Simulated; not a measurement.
Trial structure of CaSe, not yet relaxed:

```cif
data_structure
_symmetry_space_group_name_H-M 'Pc'
_symmetry_Int_Tables_number 7
_cell_length_a 4.2108
_cell_length_b 5.6827
_cell_length_c 5.9521
_cell_angle_alpha 90.000
_cell_angle_beta 133.584
_cell_angle_gamma 90.000
_cell_volume 103.17
loop_
_atom_site_label
_atom_site_type_symbol
_atom_site_symmetry_multiplicity
_atom_site_Wyckoff_symbol
_atom_site_fract_x
_atom_site_fract_y
_atom_site_fract_z
_atom_site_occupancy
Ca1 Ca 2 a 0.99958 0.71887 0.97113 1
Se1 Se 2 a 0.00042 0.21444 0.02887 1
```

Theory: DFT PBE, scalar-relativistic, plane waves, PAW. Plane waves to 420 eV, a k mesh through Γ of 6×4×4 on the computed 4-atom cell and Gaussian smearing (0.10 eV); no spin polarisation.

Formation energies are uncorrected and refer to the elements' standard structures at the same level.

Question: How far from equilibrium is it?

Answer: The pressure is 3.5 GPa (the mean over three directions, positive in compression), the largest force is 1.42 eV/Å, and the energy is −1.86 eV/atom against the elements. The shortest distance is 2.66 Å.

Question: How much does it gain on relaxing, and where does it end?

Answer: Relaxing gains about 0.17 eV/atom in 10 ionic steps and ends at −2.031 eV/atom on the finer mesh. The symmetry goes from Pc (No. 7) to Fm-3m (No. 225), and the primitive cell from 4 to 2 atoms. The end has the rock salt type. The volume per atom grows by 2.5 %, from 25.8 to 26.4 Å³. The shortest distance goes from 2.66 Å (Ca–Se) to 2.98 Å (Ca–Se). Conventional cell: a = 5.957 Å. Ca is surrounded by 6 Se at 2.98 Å; around Se lie 6 Ca at 2.98 Å.

The last run used an 8×8×8 mesh for its 2-atom cell and Gaussian smearing of 0.02 eV. The reference form of Se is held partly by dispersion forces, which this level lacks. The relaxation can't lower the symmetry of the start. A later test with randomly moved atoms came back to the same energy, though modes that don't fit the test's cell weren't probed.

Wall times, where recorded: PBE cell relaxation (3 runs, 2 to 4 atoms), 4.8 s to 2 min each; PBE single point (4 atoms), 21 s. They ran on one thread of Intel Xeon at 2.5 GHz (Skylake/Cascade Lake). Launch command: `dft run input.yaml --threads 1 --pin off --max-ram 2560MiB --backend cpu --events-out ev --progress --plain --runs-dir out`. The times give a sense of scale, and aren't a controlled comparison. The hosts were shared, so the times are rough. The program was a development build.
